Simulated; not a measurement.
All numbers below come from DFT PBE, scalar-relativistic, plane waves, PAW. All cells share a 420 eV cutoff and Γ-centred k meshes spaced at most about 0.3 Å⁻¹ (2π included). No spin polarisation.

All energies are static (0 K, no zero-point motion).

Two forms of Be2CdO3 were relaxed alike.

A.

```yaml
crystal:
  lattice:
    - [3.30677, -4.42834, 0.00000]
    - [3.30677, 4.42834, 0.00000]
    - [0.00000, 0.00000, 4.05256]
  atoms:
    - { symbol: Be, position: [0.83513, 0.83513, 0.50000] }
    - { symbol: Be, position: [0.83513, 0.83513, 0.00000] }
    - { symbol: Be, position: [0.16487, 0.16487, 0.50000] }
    - { symbol: Be, position: [0.16487, 0.16487, 0.00000] }
    - { symbol: Cd, position: [0.70717, 0.29283, 0.75000] }
    - { symbol: Cd, position: [0.29283, 0.70717, 0.25000] }
    - { symbol: O, position: [0.61244, 0.83593, 0.75000] }
    - { symbol: O, position: [0.83593, 0.61244, 0.25000] }
    - { symbol: O, position: [0.08600, 0.91400, 0.75000] }
    - { symbol: O, position: [0.38756, 0.16407, 0.25000] }
    - { symbol: O, position: [0.16407, 0.38756, 0.75000] }
    - { symbol: O, position: [0.91400, 0.08600, 0.25000] }
```

B.

```yaml
crystal:
  lattice:
    - [4.54691, -2.59492, 0.00000]
    - [4.54691, 2.59492, 0.00000]
    - [0.00000, 0.00000, 4.72717]
  atoms:
    - { symbol: Be, position: [0.47475, 0.16558, 0.99643] }
    - { symbol: Be, position: [0.16558, 0.47475, 0.49643] }
    - { symbol: Be, position: [0.52525, 0.83442, 0.49643] }
    - { symbol: Be, position: [0.83442, 0.52525, 0.99643] }
    - { symbol: Cd, position: [0.18881, 0.81119, 0.01295] }
    - { symbol: Cd, position: [0.81119, 0.18881, 0.51296] }
    - { symbol: O, position: [0.15920, 0.41913, 0.14741] }
    - { symbol: O, position: [0.58087, 0.84080, 0.14741] }
    - { symbol: O, position: [0.74691, 0.25309, 0.03966] }
    - { symbol: O, position: [0.41913, 0.15920, 0.64741] }
    - { symbol: O, position: [0.84080, 0.58087, 0.64741] }
    - { symbol: O, position: [0.25309, 0.74691, 0.53966] }
```

Question: Which form is favoured at zero pressure, and by what margin per atom?

Answer: B is lower, by 283 meV/atom. A has space group Cmcm (No. 63), 9.9 Å³/atom and a gap of 1.57 eV on its mesh; B has Be and Cd ordered on wurtzite sites, space group Cmc2_1 (No. 36), 9.3 Å³/atom and a gap of 2.00 eV. Counting O atoms around Be and Cd (those within 1.25 times the shortest such distance or 1.15 times the sum of covalent radii, 1.27 where that leaves under three; a plus sign parts nearer from farther groups), A has Be 4, Cd 2+6 and B has Be 4, Cd 4+1. The denser one is the lower, and pressure would at first widen the difference. Both come from invented guesses.

Kohn–Sham gaps at this level usually fall short of measured ones. Cells relaxed within their symmetry can be saddle points.
